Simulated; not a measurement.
# AlGaP2: the cell at several levels of theory

Aim: relax an ordered 4-atom cell of AlGaP2 on the zincblende lattice (R3m) with PBE and r2SCAN and see how far the functionals disagree on the cell. This is a trial cell built on a prototype, not taken from a measured structure, and it needn't be the compound's ground state.

Program: an electronic-structure code. PAW datasets, plane waves, zero pressure. Computed, not measured; no magnetism was allowed, and the structure may never have been made.

## 1. The system as given

This is the cell as the run starts from it, not yet at rest; its lengths are not the crystal's.

Space group R3m (No. 160), trigonal; conventional cell a = 3.661 Å, c = 17.934 Å, 17.35 Å³ an atom. Around Al lie 4 P at 2.24 Å; around Ga lie 4 P at 2.24 Å; around P lie 3 Al at 2.24 Å and 1 Ga at 2.24 Å; around P lie 3 Ga at 2.24 Å and 1 Al at 2.24 Å.

Coordinates:

```
CELL_PARAMETERS angstrom
1.83042 1.05679 5.97813
-1.83042 1.05679 5.97813
0.00000 -2.11359 5.97813
ATOMIC_POSITIONS crystal
Al 0.00000 0.00000 0.00000
Ga 0.50000 0.50000 0.50000
P 0.37500 0.37500 0.37500
P 0.87500 0.87500 0.87500
```

## 2. Relaxing with PBE

The input, input.yaml:

```yaml
crystal:
  lattice:
    - [1.8304220351, 1.0567946547, 5.9781333333]
    - [-1.8304220351, 1.0567946547, 5.9781333333]
    - [0.0, -2.1135893094, 5.9781333333]
  atoms:
    - { symbol: Al, position: [1.0, 0.0, 0.0] }
    - { symbol: Ga, position: [0.5, 0.5, 0.5] }
    - { symbol: P, position: [0.375, 0.375, 0.375] }
    - { symbol: P, position: [0.875, 0.875, 0.875] }
kpoints:
  mp_grid: { grid: [8, 8, 8] }
hamiltonian:
  xc: pbe
scf:
  occupations: { method: fermi_dirac, width: 0.02 }
relax:
  f_tol: 0.005
  cell: {}
output:
  write_density: true
  write_potential: true
  elf: true
  volumetric_format: npy
```

The run is started by

```
$ dft run input.yaml --threads 2 --pin off --max-ram 2211MiB --backend cpu --events-out ev --progress --plain --runs-dir out
```

Standard output:

```text
Warning: RAYON_NUM_THREADS=2 ignored (pool sized by the plan → 2); use --threads N
basis.fft_grid_basis auto: the FFT boxes are laid along the combinations [[1, -1, 0], [0, 1, 0], [0, -1, 1]] of the cell's own vectors, 3.661, 6.341 and 3.661 Å long. The dense box has 25×45×25 points. Along the cell's own vectors, as sized, it would have 45×45×45, 3.24 times as many. Of the 6 symmetry operations that the crystal satisfies within crystal.symmetry.tolerance (time reversal apart; of a slab, those that keep its plane) the dense box along the cell's own vectors carries 6, and the one as laid loses 4 of those. basis.fft_grid_basis: typed keeps the cell's own vectors: state it where this run's energies or levels are differenced outside the engine with another run's, or held beside a run that keeps those vectors. Those combinations have planes normal to reciprocal vector 3, as the cell's own vectors have. Each planar average written beside output.write_density, output.write_potential has a row for each plane of the box: 25. The volumetric files lie along those combinations, not along the cell's own vectors: a cube or XSF file states them, and fields.json those of NumPy files.
Engine: dft, aarch64-unknown-linux-gnu
Pseudopotentials: kind: paw
Pseudopotential: Al, paw, valence charge 3, recommended cutoff 420 eV (normal), Al.paw
Pseudopotential: Ga, paw, valence charge 13, recommended cutoff 420 eV (normal), Ga.paw
Pseudopotential: P, paw, valence charge 5, recommended cutoff 420 eV (normal), P.paw
Functional definition: PBE
  parameter kappa = 0.804
  parameter beta = 0.06672455060314922
  exchange = pbe_x(kappa = kappa, mu = beta*pi^2/3)
  correlation = pbe_c(beta = beta)
Crystal: 4 atoms, lattice volume = 69.384 Å³
Basis set: ecut = 420 eV, 1345 PW (Γ), FFT grids on a1−a2, a2, −a2+a3, exchange–correlation on 50×90×50 points (8 copies of the dense FFT grid, shifted against one another)
Bands: 17, of which v1, the nominal top of the filled ones, is band 13 counted from 1 (12 counted from 0)
Symmetry: 6 space group operations
Space group: R3m (ITA 160), of the structure as read, at distance tolerance 4.1e-5 Å
k-points: 65 of 512 (time reversal used)
Non-local potential: Al, projectors of the file, l = 0: 2, l = 1: 2, l = 2: 1
Non-local potential: Ga, projectors of the file, l = 0: 2, l = 1: 2, l = 2: 3, l = 3: 1
Non-local potential: P, projectors of the file, l = 0: 2, l = 1: 2, l = 2: 2
PAW form: soft (Blöchl's): semilocal exchange-correlation on the pseudo side does not see the compensation charge
PAW one-centre angular grid: Al, 110 points (default); XC on 64 Gauss nodes
PAW one-centre angular grid: Ga, 590 points (default); XC on 64 Gauss nodes
PAW one-centre angular grid: P, 110 points (default); XC on 64 Gauss nodes
Initial density: superposition of atomic densities (neutral atoms: chi_scale 0, normalization atom), corrected by the library's trained network
Initial wavefunctions: pseudopotential atomic-orbital guess
Functional: x = pbe(κ = 0.804, μ = 0.2195149727645171), c = pbe(β = 0.06672455060314922)
SCF iter   1: F=—  HF=-5833.169455 eV  |F-HF|=—  |Δ(HF+E_count)|=         —  Δρ=1.53e-3  dr2=4.85e-3  ethr=1.77e-3  ⟨swp⟩=7.4  Hψ=7121  notcnv=0
preconditioner: auto → none  [insulator: Δε(μ)=1.232 eV  Ē_g=12.847 eV  σ=0.020 eV  W_gap=1.00  n_scr=16 (ndim 8)  ℏωp=22.7 eV  f_vac=0.000  D(μ)=0.00/eV (n_scr^D=0)  ε∞_Penn≈4.1]
SCF iter   2: F=—  HF=-5833.166789 eV  |F-HF|=—  |Δ(HF+E_count)|=   2.67e-3  Δρ=1.15e-3  dr2=1.98e-3  ethr=1.87e-5  ⟨swp⟩=3.2  Hψ=3098  notcnv=0
SCF iter   3: F=—  HF=-5833.166354 eV  |F-HF|=—  |Δ(HF+E_count)|=   4.35e-4  Δρ=5.08e-4  dr2=1.38e-4  ethr=7.62e-6  ⟨swp⟩=2.1  Hψ=1721  notcnv=0
SCF iter   4: F=—  HF=-5833.166384 eV  |F-HF|=—  |Δ(HF+E_count)|=   2.98e-5  Δρ=1.48e-4  dr2=3.23e-5  ethr=5.29e-7  ⟨swp⟩=2.1  Hψ=1962  notcnv=0
SCF iter   5: F=—  HF=-5833.166363 eV  |F-HF|=—  |Δ(HF+E_count)|=   2.02e-5  Δρ=5.27e-5  dr2=9.16e-7  ethr=1.24e-7  ⟨swp⟩=2.1  Hψ=1959  notcnv=0
SCF iter   6: F=-5833.166365 eV  HF=-5833.166365 eV  |F-HF|=1.42e-7  |Δ(HF+E_count)|=   1.53e-6  Δρ=1.51e-5  dr2=8.42e-8  ethr=3.85e-10  ⟨swp⟩=9.4  Hψ=8379  notcnv=0
SCF 1 converged in 6 iterations: F = -5833.166365 eV  dr2 = 8.42e-8
relax step   1: F+E_penalty+E_count = -5833.16636505 eV  Δ(F+E_penalty+E_count) = +0.000e0 eV  max|allowed force component| = 5.385e-2 eV/Å  Δτ_max = 0.0000 Å  P = +21.992 GPa  Ω = 69.384 Å³  (6 SCF iters, dr2 threshold 1.00e-7 eV, accepted)
Crystal: 4 atoms, lattice volume = 78.414 Å³
Basis set: ecut = 420 eV, 1527 PW (Γ), FFT grids on a1−a2, a2, −a2+a3, exchange–correlation on 50×90×50 points (8 copies of the dense FFT grid, shifted against one another)
Initial density: handed on by an earlier stage of this run
Initial wavefunctions: those handed on with the density
iter 1 solved again at ethr=2.76e-4 eV; its pass at ethr=3.10e-3 eV (dr2=7.19e-2 eV) is discarded
SCF iter   1: F=—  HF=-5833.917960 eV  |F-HF|=—  |Δ(HF+E_count)|=         —  Δρ=7.48e-3  dr2=7.23e-2  ethr=2.76e-4  ⟨swp⟩=1.9  Hψ=8663  notcnv=0
preconditioner: auto → none  [insulator: Δε(μ)=1.474 eV  Ē_g=12.445 eV  σ=0.020 eV  W_gap=1.00  n_scr=16 (ndim 8)  ℏωp=21.4 eV  f_vac=0.002  D(μ)=0.00/eV (n_scr^D=0)  ε∞_Penn≈4.0]
SCF iter   2: F=—  HF=-5833.902332 eV  |F-HF|=—  |Δ(HF+E_count)|=   1.56e-2  Δρ=2.89e-3  dr2=1.23e-2  ethr=2.76e-4  ⟨swp⟩=3.2  Hψ=2104  notcnv=0  defer=1
SCF iter   3: F=—  HF=-5833.902265 eV  |F-HF|=—  |Δ(HF+E_count)|=   6.70e-5  Δρ=1.82e-3  dr2=7.23e-3  ethr=4.73e-5  ⟨swp⟩=3.3  Hψ=2506  notcnv=0
SCF iter   4: F=—  HF=-5833.900974 eV  |F-HF|=—  |Δ(HF+E_count)|=   1.29e-3  Δρ=5.70e-4  dr2=4.89e-4  ethr=2.78e-5  ⟨swp⟩=3.5  Hψ=2123  notcnv=0  defer=1
SCF iter   5: F=—  HF=-5833.901005 eV  |F-HF|=—  |Δ(HF+E_count)|=   3.11e-5  Δρ=1.75e-4  dr2=2.24e-5  ethr=1.88e-6  ⟨swp⟩=2.4  Hψ=1642  notcnv=0
SCF iter   6: F=—  HF=-5833.900990 eV  |F-HF|=—  |Δ(HF+E_count)|=   1.50e-5  Δρ=7.60e-5  dr2=3.04e-6  ethr=8.60e-8  ⟨swp⟩=2.4  Hψ=1950  notcnv=0
SCF iter   7: F=-5833.900994 eV  HF=-5833.900994 eV  |F-HF|=2.74e-8  |Δ(HF+E_count)|=   4.38e-6  Δρ=1.35e-5  dr2=2.14e-7  ethr=1.54e-9  ⟨swp⟩=10.0  Hψ=9420  notcnv=0
SCF 2 converged in 7 iterations: F = -5833.900994 eV  dr2 = 2.14e-7
relax step   2: F+E_penalty+E_count = -5833.90099400 eV  Δ(F+E_penalty+E_count) = -7.346e-1 eV  max|allowed force component| = 4.112e-2 eV/Å  Δτ_max = 0.0021 Å  P = +5.710 GPa  Ω = 78.414 Å³  energy of the carried Pulay correction = -2.605e-3 eV  (7 SCF iters, dr2 threshold 4.00e-7 eV, accepted)
Crystal: 4 atoms, lattice volume = 82.162 Å³
Basis set: ecut = 420 eV, 1617 PW (Γ), FFT grids on a1−a2, a2, −a2+a3, exchange–correlation on 50×90×50 points (8 copies of the dense FFT grid, shifted against one another)
iter 1 solved again at ethr=3.41e-5 eV; its pass at ethr=3.10e-3 eV (dr2=8.87e-3 eV) is discarded
SCF iter   1: F=—  HF=-5833.981608 eV  |F-HF|=—  |Δ(HF+E_count)|=         —  Δρ=2.55e-3  dr2=8.96e-3  ethr=3.41e-5  ⟨swp⟩=2.0  Hψ=8867  notcnv=0
preconditioner: auto → none  [insulator: Δε(μ)=1.582 eV  Ē_g=12.236 eV  σ=0.020 eV  W_gap=1.00  n_scr=16 (ndim 8)  ℏωp=20.9 eV  f_vac=0.000  D(μ)=0.00/eV (n_scr^D=0)  ε∞_Penn≈3.9]
SCF iter   2: F=—  HF=-5833.979579 eV  |F-HF|=—  |Δ(HF+E_count)|=   2.03e-3  Δρ=1.00e-3  dr2=1.33e-3  ethr=3.41e-5  ⟨swp⟩=2.6  Hψ=1856  notcnv=0  defer=1
SCF iter   3: F=—  HF=-5833.979573 eV  |F-HF|=—  |Δ(HF+E_count)|=   6.13e-6  Δρ=5.61e-4  dr2=6.39e-4  ethr=5.11e-6  ⟨swp⟩=2.4  Hψ=2165  notcnv=0  defer=1
SCF iter   4: F=—  HF=-5833.979482 eV  |F-HF|=—  |Δ(HF+E_count)|=   9.11e-5  Δρ=1.91e-4  dr2=8.30e-5  ethr=2.46e-6  ⟨swp⟩=2.2  Hψ=1894  notcnv=0
SCF iter   5: F=—  HF=-5833.979444 eV  |F-HF|=—  |Δ(HF+E_count)|=   3.77e-5  Δρ=6.02e-5  dr2=3.10e-6  ethr=3.19e-7  ⟨swp⟩=2.1  Hψ=1445  notcnv=0
SCF iter   6: F=—  HF=-5833.979446 eV  |F-HF|=—  |Δ(HF+E_count)|=   1.59e-6  Δρ=2.65e-5  dr2=4.45e-7  ethr=1.19e-8  ⟨swp⟩=2.1  Hψ=1969  notcnv=0
SCF iter   7: F=-5833.979447 eV  HF=-5833.979447 eV  |F-HF|=2.52e-8  |Δ(HF+E_count)|=   5.41e-7  Δρ=4.51e-6  dr2=1.19e-8  ethr=1.54e-9  ⟨swp⟩=10.5  Hψ=8043  notcnv=0
SCF 3 converged in 7 iterations: F = -5833.979447 eV  dr2 = 1.19e-8
relax step   3: F+E_penalty+E_count = -5833.97944660 eV  Δ(F+E_penalty+E_count) = -7.845e-2 eV  max|allowed force component| = 8.994e-3 eV/Å  Δτ_max = 0.0032 Å  P = +1.240 GPa  Ω = 82.162 Å³  energy of the carried Pulay correction = -3.595e-3 eV  (7 SCF iters, dr2 threshold 4.00e-7 eV, accepted)
[... 10 lines left out ...]
relax step   4: F+E_penalty+E_count = -5833.98377431 eV  Δ(F+E_penalty+E_count) = -4.328e-3 eV  max|allowed force component| = 2.288e-3 eV/Å  Δτ_max = 0.0008 Å  P = +0.108 GPa  Ω = 83.266 Å³  energy of the carried Pulay correction = -3.878e-3 eV  (5 SCF iters, dr2 threshold 4.00e-7 eV, accepted)
[... 9 lines left out ...]
relax step   5: F+E_penalty+E_count = -5833.98378495 eV  Δ(F+E_penalty+E_count) = -1.064e-5 eV  max|allowed force component| = 3.321e-4 eV/Å  Δτ_max = 0.0002 Å  P = +0.003 GPa  Ω = 83.372 Å³  energy of the carried Pulay correction = -3.905e-3 eV  (5 SCF iters, dr2 threshold 3.23e-8 eV, accepted)
[... 13 lines left out ...]
relax step   6: F+E_penalty+E_count = -5833.99316110 eV  Δ(F+E_penalty+E_count) = -9.376e-3 eV  max|allowed force component| = 4.300e-4 eV/Å  Δτ_max = 0.0000 Å  P = +0.162 GPa  Ω = 83.372 Å³  stress off target by 1.63e-1 GPa  SCF on the basis re-selected at this cell (its energy is not comparable with the rows above)  (8 SCF iters)
[... 10 lines left out ...]
relax step   7: F+E_penalty+E_count = -5833.99321061 eV  Δ(F+E_penalty+E_count) = -4.950e-5 eV  max|allowed force component| = 7.429e-4 eV/Å  Δτ_max = 0.0001 Å  P = +0.003 GPa  Ω = 83.538 Å³  energy of the carried Pulay correction = -3.546e-5 eV  (5 SCF iters, dr2 threshold 6.68e-8 eV, accepted)
iter 1 solved again at ethr=3.97e-7 eV; its pass at ethr=3.10e-3 eV (dr2=1.03e-4 eV) is discarded
SCF iter   1: F=—  HF=-5833.993033 eV  |F-HF|=—  |Δ(HF+E_count)|=         —  Δρ=1.09e-4  dr2=2.10e-7  ethr=3.97e-7  ⟨swp⟩=3.2  Hψ=10042  notcnv=0
preconditioner: auto → none  [insulator: Δε(μ)=1.620 eV  Ē_g=12.167 eV  σ=0.020 eV  W_gap=1.00  n_scr=16 (ndim 8)  ℏωp=20.7 eV  f_vac=0.000  D(μ)=0.00/eV (n_scr^D=0)  ε∞_Penn≈3.9]
SCF iter   2: F=—  HF=-5833.993198 eV  |F-HF|=—  |Δ(HF+E_count)|=   1.65e-4  Δρ=5.47e-5  dr2=5.73e-8  ethr=8.10e-10  ⟨swp⟩=3.0  Hψ=2142  notcnv=0
SCF iter   3: F=—  HF=-5833.993244 eV  |F-HF|=—  |Δ(HF+E_count)|=   4.59e-5  Δρ=7.72e-6  dr2=2.39e-8  ethr=2.20e-10  ⟨swp⟩=2.0  Hψ=1994  notcnv=0
SCF iter   4: F=—  HF=-5833.993244 eV  |F-HF|=—  |Δ(HF+E_count)|=   6.38e-7  Δρ=7.03e-7  dr2=1.08e-9  ethr=9.18e-11  ⟨swp⟩=2.0  Hψ=1974  notcnv=0
SCF iter   5: F=—  HF=-5833.993244 eV  |F-HF|=—  |Δ(HF+E_count)|=   1.63e-9  Δρ=2.36e-7  dr2=9.70e-11  ethr=4.14e-12  ⟨swp⟩=2.9  Hψ=2030  notcnv=0
SCF iter   6: F=-5833.993244 eV  HF=-5833.993244 eV  |F-HF|=3.09e-11  |Δ(HF+E_count)|=  2.82e-11  Δρ=9.74e-8  dr2=6.30e-12  ethr=1.00e-12  ⟨swp⟩=7.9  Hψ=6334  notcnv=0
SCF 8 converged in 6 iterations: F = -5833.993244 eV  dr2 = 6.30e-12
relax step   8: F+E_penalty+E_count = -5833.99324441 eV  Δ(F+E_penalty+E_count) = -3.381e-5 eV  max|allowed force component| = 7.470e-4 eV/Å  Δτ_max = 0.0000 Å  P = +0.003 GPa  Ω = 83.538 Å³  stress off target by 6.19e-3 GPa  SCF on the basis re-selected at this cell (its energy is not comparable with the rows above)  (6 SCF iters)
basis re-selected at this cell: Δ(F+E_penalty+E_count) = -3.381e-5 eV, ΔP = -0.000 GPa vs the last step (what re-selecting the basis moved, of the pressure what is left beyond the Pulay correction that the steps carried, after the strain that the cell walked since its last selection, with what the two solves' SCF thresholds leave and, on support functions, any second-order correction that the steps lacked; it is no measure of the basis error at this ecutwfc). This SCF's stress stands 6.19e-3 GPa from its target on what of the cell is left free (relax.cell.stress_tol is 5.00e-2 GPa) and its largest allowed force component is 7.47e-4 eV/Å (relax.f_tol is 5.00e-3 eV/Å): within both
SCF converged after 6 iterations
Free energy (F): -5833.993244 eV
Harris-Foulkes:  -5833.993244 eV  (|F-HF|=3.09e-11)
Internal energy: -5833.993244 eV  (E = F + TS)
E sigma→0 (E₀):  -5833.993244 eV
Fermi energy:    6.565890 eV
--- Per-component energies (eV) ---
  E_band       = -68.063717
  E_kinetic    = 278.456433
  E_local      = -2666.276165  (includes V_loc(G=0)·N_el)
  E_nonlocal   = 503.396586
  E_hartree    = 1227.654241
  E_xc         = -231.506796
  E_vxc        = -208.024187  (∫ρ·V_xc dr)
  E_paw        = -3595.551887  (= ΣΔE_a)
  E_vpaw       = -430.924819  (= ΣTr[D̂ρ^β])
  E_aug_tail   = -0.000096  (compensation charges beyond the density's cutoff)
  E_ewald      = -1350.165561
  E_smearing   = -0.000000  (= −TS)
  E_closure    = 0.000000  (closes the sum)
  Σ components = -5833.993244   (vs F -5833.993244, Δ=0.00e0)
--- Forces (eV/Å), atoms counted from 1 ---
  atom   1  Al    -0.00000000    -0.00000000    -0.00052732
  atom   2  Ga    -0.00000000    -0.00000000    -0.00056318
  atom   3  P      0.00000000    -0.00000000     0.00034336
  atom   4  P      0.00000000     0.00000000     0.00074697
  max |Σ_I F_I| component: 1.73e-7 eV/Å
--- Stress (GPa, compression-positive) ---
        0.001289       0.000000       0.000000
        0.000000       0.001289       0.000000
        0.000000       0.000000       0.006186
  P = ⅓ Tr σ = 0.0029 GPa (0.029 kbar)
--- Band table (eV; the first three rows and the last of 65) ---
  k-point 0: bands = ["-8.5675", "-8.5188", "-8.5188", "-8.4425", "-8.4425", "-6.0789", "-4.2547", "-0.1889", "4.8134", "4.8134", "5.7328", "5.7569", "5.7569", "7.4970", "8.5078", "9.9484", "9.9484"]
  k-point 1: bands = ["-8.5675", "-8.5224", "-8.5139", "-8.4452", "-8.4419", "-5.9116", "-4.1476", "-0.0624", "3.8306", "4.5680", "4.6333", "5.4259", "5.5067", "8.4043", "9.1957", "9.7341", "10.3297"]
  k-point 2: bands = ["-8.5748", "-8.5237", "-8.5030", "-8.4510", "-8.4392", "-5.4307", "-3.8791", "0.1879", "2.4557", "2.8688", "4.2811", "4.8029", "4.8451", "8.5939", "9.0907", "9.9622", "11.4089"]
  k-point 64: bands = ["-8.5684", "-8.5188", "-8.5188", "-8.4425", "-8.4425", "-5.5564", "-5.1841", "1.9974", "2.5778", "5.0590", "5.0590", "5.3597", "5.3597", "8.0341", "8.7185", "10.5943", "10.5943"]
--- Relaxed structure (6 steps of the walk, 6 accepted, 2 SCFs on fresh bases) ---
  F+E_penalty+E_count = -5833.99324441 eV   max|allowed force component| = 7.470e-4 eV/Å   (the final SCF, on the basis selected at the relaxed cell)
  cell:  # Å, volume = 83.5379 Å³
    - [1.947525116692199, 1.1244041503757978, 6.358089622176517]
    - [-1.947525116692199, 1.1244041503757978, 6.358089622176517]
    - [9.464652376696234e-33, -2.2488083007515955, 6.358089622176517]
  atoms:
    - { symbol: Al, position: [1.0001770126814287, 0.00017701268142872317, 0.00017701268142877868] }
    - { symbol: Ga, position: [0.49992341123409756, 0.49992341123409756, 0.49992341123409756] }
    - { symbol: P, position: [0.3746479375832063, 0.3746479375832063, 0.3746479375832063] }
    - { symbol: P, position: [0.8752516385012672, 0.8752516385012672, 0.8752516385012672] }
```

Wall time 78 s (2 threads of Arm Neoverse N1, shared host); peak memory 0.46 GiB.

Step by step:

```csv
step,energy change (meV/atom),largest force (eV/Å),pressure (GPa),volume (Å³/atom)
1,0.0,0.0539,21.99,17.346
2,-183.7,0.0411,5.71,19.604
3,-203.3,0.0090,1.24,20.540
4,-204.4,0.0023,0.11,20.816
5,-204.4,0.0003,0.00,20.843
6,-206.7,0.0004,0.16,20.843
7,-206.7,0.0007,0.00,20.884
8,-206.7,0.0007,0.00,20.884
```

Step 6 solves the same cell on a plane-wave basis chosen anew, so the energy can jump there without a move.

The table lists every geometry solved, with passes on a fresh basis, whose energies don't compare exactly with the rows above.

```
                       before   after    change
                a (Å)   3.661   3.895   +6.40 %
                c (Å)  17.934  19.074   +6.36 %
     volume (Å³/atom)  17.346  20.884  +20.40 %
shortest distance (Å)   2.242   2.382   +6.24 %
          space group     R3m     R3m      same
```

Axes a, b and c in the maps are those of this run's conventional cell (a, b, c = 3.895, 3.895, 19.074 Å).

Density in a lattice plane of the grid's cell (edges 3.90 and 19.07 Å, at 0.000 of the third edge), which holds Al and Ga and P.

Ten even steps from ' ' (0.02 e/Å³) to '@' (52.38 e/Å³):
```
            
            
            
            
            
            
            
            
            
@@          
            
            
            
            
            
            
            
            
            
            
```
Columns run along the first of these edges and rows up along the second, over one cell in 6 and 20 even steps from the bottom left corner. Atoms in the plane (fractional): Al at (0.00, 0.00), Ga at (0.00, 0.50), P at (0.00, 0.37), P at (0.00, 0.88).

ELF in the same plane.

Ten even steps from ' ' (0.01) to '@' (0.93):
```
@@##..  ..##
==%%++..++%%
::%%**::**%%
----::::::--
    --**--  
  ::%%@@%%::
  ..++##++..
    ::--::  
::--******--
--..++++++..
====..  ..==
==##++..++##
::@@%%--%%@@
----::::::--
    --**--  
  ..##%%##..
    --==--  
    ::--::  
..++######++
::::##**##::
```
Columns run along the first of these edges and rows up along the second, over one cell in 6 and 20 even steps from the bottom left corner. Atoms in the plane (fractional): Al at (0.00, 0.00), Ga at (0.00, 0.50), P at (0.00, 0.37), P at (0.00, 0.88).

Both are smooth fields of the valence electrons: close to the nuclei they are not physical.

Maxima of ELF outside the ion cores: 0.95 on the P–Al line, 1.2 Å from P; 0.91 on the P–Ga line, 0.8 Å from P.

(Part 1 of 2 ends here.)
